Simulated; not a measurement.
input.yaml

```yaml
crystal:
  lattice:
    - [2.5533486377, 0.0, 0.0]
    - [-1.2766743188, 2.2112647849, 0.0]
    - [0.0, 0.0, 4.1803123223]
  atoms:
    - { symbol: Cu, position: [0.3333333333, 0.6666666667, 0.25] }
    - { symbol: Cu, position: [0.6666666667, 0.3333333333, 0.75] }
hamiltonian:
  xc: revpbe
  pseudopotentials:
    kind: paw
    paw:
      Cu: "pseudopotentials/Cu.paw"
basis:
  ecutwfc: 420
  fft_grid_basis: typed
kpoints:
  mp_grid: { grid: [16, 16, 9], shift: [0, 0, 0] }
magnetization:
  spin_polarized: false
scf:
  occupations: { method: fermi_dirac, width: 0.1 }
  lower_state_search: "off"
output:
  stress: true
```

and its output:

```
Engine: dft, x86_64-unknown-linux-gnu
Pseudopotentials: kind: paw
Pseudopotential: Cu, paw, valence charge 19, recommended cutoff 420 eV (normal) 
Functional definition: revPBE
  parameter kappa = 1.245
  parameter beta = 0.06672455060314922
  exchange = pbe_x(kappa = kappa, mu = beta*pi^2/3)
  correlation = pbe_c(beta = beta)
Crystal: 2 atoms, lattice volume = 23.603 Å³
Basis set: ecut = 420 eV, 463 PW (Γ)
Bands: 23, of which v1, the nominal top of the filled ones, is band 19 counted from 1 (18 counted from 0)
Symmetry: 24 space group operations
Space group: P63/mmc (ITA 194), of the structure as read, at distance tolerance 2.9e-5 Å
k-points: 150 of 2304
Non-local potential: Cu, projectors of the file, l = 0: 3, l = 1: 2, l = 2: 3, l = 3: 1
PAW form: soft (Blöchl's): semilocal exchange-correlation on the pseudo side does not see the compensation charge
PAW frozen core: Cu, regenerated for the run's functional, and the local potential with it (the file was generated under x = pbe(κ = 0.804, μ = 0.2195149727645171), c = pbe(β = 0.06672455060314922))
PAW one-centre angular grid: Cu, 590 points (default); XC on 64 Gauss nodes
Initial density: superposition of atomic densities (neutral atoms: chi_scale 0, normalization atom), corrected by the library's trained network
Initial wavefunctions: pseudopotential atomic-orbital guess
Functional: x = revpbe(κ = 1.245, μ = 0.2195149727645171), c = pbe(β = 0.06672455060314922)
SCF iter   1: F=—  HF=-13257.726528 eV  |F-HF|=—  |Δ(HF+E_count)|=         —  Δρ=6.76e-3  dr2=5.35e-3  ethr=1.77e-3  ⟨swp⟩=4.8  Hψ=12613  notcnv=0
SCF iter   2: F=—  HF=-13257.725764 eV  |F-HF|=—  |Δ(HF+E_count)|=   7.64e-4  Δρ=1.78e-3  dr2=3.78e-4  ethr=1.41e-5  ⟨swp⟩=2.5  Hψ=6217  notcnv=0
SCF iter   3: F=—  HF=-13257.725783 eV  |F-HF|=—  |Δ(HF+E_count)|=   1.88e-5  Δρ=5.41e-4  dr2=3.04e-5  ethr=9.94e-7  ⟨swp⟩=1.2  Hψ=3502  notcnv=0
SCF iter   4: F=—  HF=-13257.725781 eV  |F-HF|=—  |Δ(HF+E_count)|=   2.02e-6  Δρ=3.90e-5  dr2=8.93e-8  ethr=7.99e-8  ⟨swp⟩=2.4  Hψ=4842  notcnv=0
iter 5 did not close the SCF: its close was put off for the readings that it lacked (scf_convergence_deferred on its scf_iter line)
SCF iter   5: F=-13257.725781 eV  HF=-13257.725781 eV  |F-HF|=5.46e-10  |Δ(HF+E_count)|=   2.76e-7  Δρ=4.23e-6  dr2=2.64e-9  ethr=2.35e-10  ⟨swp⟩=2.0  Hψ=5648  notcnv=0
SCF iter   6: F=-13257.725781 eV  HF=-13257.725781 eV  |F-HF|=1.82e-12  |Δ(HF+E_count)|=   1.10e-9  Δρ=4.93e-7  dr2=3.53e-11  ethr=6.95e-12  ⟨swp⟩=1.8  Hψ=9983  notcnv=0
SCF 1 converged in 6 iterations: F = -13257.725781 eV  dr2 = 3.53e-11
SCF converged after 6 iterations
Free energy (F): -13257.725781 eV
Harris-Foulkes:  -13257.725781 eV  (|F-HF|=1.82e-12)
Internal energy: -13257.703863 eV  (E = F + TS)
E sigma→0 (E₀):  -13257.714822 eV
Entropy (-TS):   -0.021919 eV (-10.959 meV/atom)
Fermi energy:    16.873987 eV
--- Per-component energies (eV) ---
  E_band       = -714.805457
  E_kinetic    = 599.637953
  E_local      = -8099.464661  (includes V_loc(G=0)·N_el)
  E_nonlocal   = 779.142528
  E_hartree    = 3569.926559
  E_xc         = -179.238968
  E_vxc        = -231.079258  (∫ρ·V_xc dr)
  E_paw        = -3333.303194  (= ΣΔE_a)
  E_vpaw       = -902.895863  (= ΣTr[D̂ρ^β])
  E_aug_tail   = 0.000514  (compensation charges beyond the density's cutoff)
  E_ewald      = -6594.344688
  E_core_change = -0.059906  (= ΣΔE_core)
  E_smearing   = -0.021919  (= −TS)
  E_closure    = 0.000000  (closes the sum)
  Σ components = -13257.725781   (vs F -13257.725781, Δ=0.00e0)
--- Stress (GPa, compression-positive) ---
        5.741786      -0.000000      -0.000000
       -0.000000       5.741786      -0.000000
        0.000000      -0.000000       5.560743
  P = ⅓ Tr σ = 5.6814 GPa (56.814 kbar)
```

The revPBE equation of state behind this (2 atoms in its input) took 1.7 s of wall time on 2 threads (processor not recorded). The program was a development build.
